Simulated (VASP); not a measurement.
A run of VASP 6.6.1:

The input INCAR:

```
ALGO     = Fast           # electronic algorithm
EDIFF    = 1E-6           # SCF threshold, eV
ENCUT    = 520            # plane-wave cutoff, eV
GGA      = PE             # functional
ISIF     = 2              # what is computed and relaxed
ISMEAR   = 0              # smearing method
IVDW     = 12             # dispersion correction
LASPH    = T              # aspherical terms in the spheres
LCHARG   = F              # write CHGCAR
LREAL    = Auto         
LWAVE    = F              # write WAVECAR
NBANDS   = 86             # bands
NELM     = 100            # most SCF steps
PREC     = Accurate       # precision mode
SIGMA    = 0.03           # smearing width, eV
```

KPOINTS

```
k-points
0
Gamma
  9 9 1
```

The input POSCAR:

```
GaSb
1.0
    4.3941958007      0.0000000293      0.0000000000
   -2.1970979257      3.8054851779      0.0000000000
    0.0000000000      0.0000000000     28.7353889259
Ga Sb
8 8
Direct
    0.0000000000      0.0000000000     -0.0001873587
    0.3333333333      0.6666666667      0.1253523493
    0.6666666667      0.3333333333      0.2500565931
    0.0000000000      0.0000000000      0.3748937487
    0.3333333333      0.6666666667      0.4998126413
    0.0000000000      0.0000000000      0.6253523493
    0.6666666667      0.3333333333      0.7500565931
    0.3333333333      0.6666666667      0.8748937487
    0.0000000000      0.0000000000      0.0939966133
    0.3333333333      0.6666666667      0.2188222924
    0.6666666667      0.3333333333      0.3436481527
    0.0000000000      0.0000000000      0.4684171008
    0.3333333333      0.6666666667      0.5939966133
    0.0000000000      0.0000000000      0.7188222924
    0.6666666667      0.3333333333      0.8436481527
    0.3333333333      0.6666666667      0.9684171008
```

Potentials or basis: VASP PAW PBE potentials, release 64 (Ga_d, Sb).

Run with:

```console
$ cat potpaw_PBE.64/Ga_d/POTCAR potpaw_PBE.64/Sb/POTCAR > POTCAR
$ mpirun -np 1 vasp_std > vasp.out
```

Hardware: 1 thread of Intel(R) Xeon(R) Platinum 8259CL CPU @ 2.50GHz (Skylake/Cascade Lake) (shared host).

How long does it take, and how much memory?

It took 15 min on 1 thread of Intel(R) Xeon(R) Platinum 8259CL CPU @ 2.50GHz (Skylake/Cascade Lake) (shared host), peak memory 0.73 GiB. Counts: scf iterations 15, k points 12.
